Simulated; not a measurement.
The calculation used an electronic-structure code, DFT PBE, scalar-relativistic, plane waves, PAW. Settings: cutoff 420 eV, Γ-centred meshes spaced at most about 0.3 Å⁻¹, and about 0.25 Å⁻¹ or finer for metals (2π included), Gaussian smearing. No spin polarisation.

Temperature and zero-point effects are left out.

Compare these two cells of In₂GeO₄, each relaxed at this level.

A.

```xyz
14
Lattice="2.9184 -4.8046 0.0000 2.9184 4.8046 0.0000 0.0000 0.0000 7.3029" Properties=species:S:1:pos:R:3 pbc="T T T"
In    0.0000    0.0000    3.6515
In    0.0000    0.0000    0.0000
In    2.9184   -1.7327    1.8257
In    2.9184    1.7327    5.4772
Ge    2.9184   -1.6734    5.4772
Ge    2.9184    1.6734    1.8257
O     1.4128   -0.6463    5.4772
O     4.4240   -0.6463    5.4772
O     2.9184   -2.7600    6.8843
O     2.9184   -2.7600    4.0701
O     4.4240    0.6463    1.8257
O     1.4128    0.6463    1.8257
O     2.9184    2.7600    0.4186
O     2.9184    2.7600    3.2328
```

B.

```xyz
14
Lattice="0.0000 4.6660 4.6660 4.6660 0.0000 4.6660 4.6660 4.6660 0.0000" Properties=species:S:1:pos:R:3 pbc="T T T"
In    1.1665    3.4995    3.4995
In    3.4995    3.4995    1.1665
In    3.4995    1.1665    3.4995
In    1.1665    1.1665    1.1665
Ge    4.6660    4.6660    4.6660
Ge    6.9990    6.9990    6.9990
O     3.3886    5.9434    5.9434
O     5.9434    3.3886    5.9434
O     5.9434    5.9434    3.3886
O     3.3886    3.3886    3.3886
O     5.7216    5.7216    8.2765
O     5.7216    8.2765    5.7216
O     8.2765    5.7216    5.7216
O     8.2765    8.2765    8.2765
```

Question: Which form is favoured at zero pressure, and by what margin per atom?

Answer: B is lower, by 64 meV/atom. A has space group Cmcm (No. 63), 14.6 Å³/atom and no gap on its mesh; B has the spinel type, space group Fd-3m (No. 227), 14.5 Å³/atom and a gap of 1.95 eV. Counting O atoms around Ge and In (those within 1.25 times the shortest such distance or 1.15 times the sum of covalent radii; a plus sign parts nearer from farther groups; the shortest distance is added where it is long for a bond; a slash parts the counts of unlike sites), A has In 2+4/2+4 from 2.5 Å, Ge 4 and B has In 6, Ge 4 from 2.2 Å. In A, In on a site of symmetry 2/m is surrounded by 2 O at 2.09 Å and 4 O at 2.40 Å; Ge has 4 O at 1.78–1.82 Å; around O on its first site lie 1 Ge at 1.82 Å, 2 In at 2.40 Å, 2 In at 2.81–2.82 Å and 3 O at 2.83–2.95 Å; 2 more sites not described. In B, In is surrounded by 6 O at 2.23 Å; Ge is surrounded by 4 O at 2.21 Å; O has 1 Ge at 2.21 Å and 3 In at 2.23 Å. Both come from invented guesses. The lowest form computed isn't among them: it has space group P6_3 (No. 173), 19.5 Å³/atom and lies 14 meV/atom below the best shown.

Kohn–Sham gaps at this level usually fall short of measured ones. The zero gap of Cmcm may come from the functional, which often closes small gaps. Cells relaxed within their symmetry can be saddle points. Some structure types and database cells were kept out of the candidates from the start, so a known form may be missing.
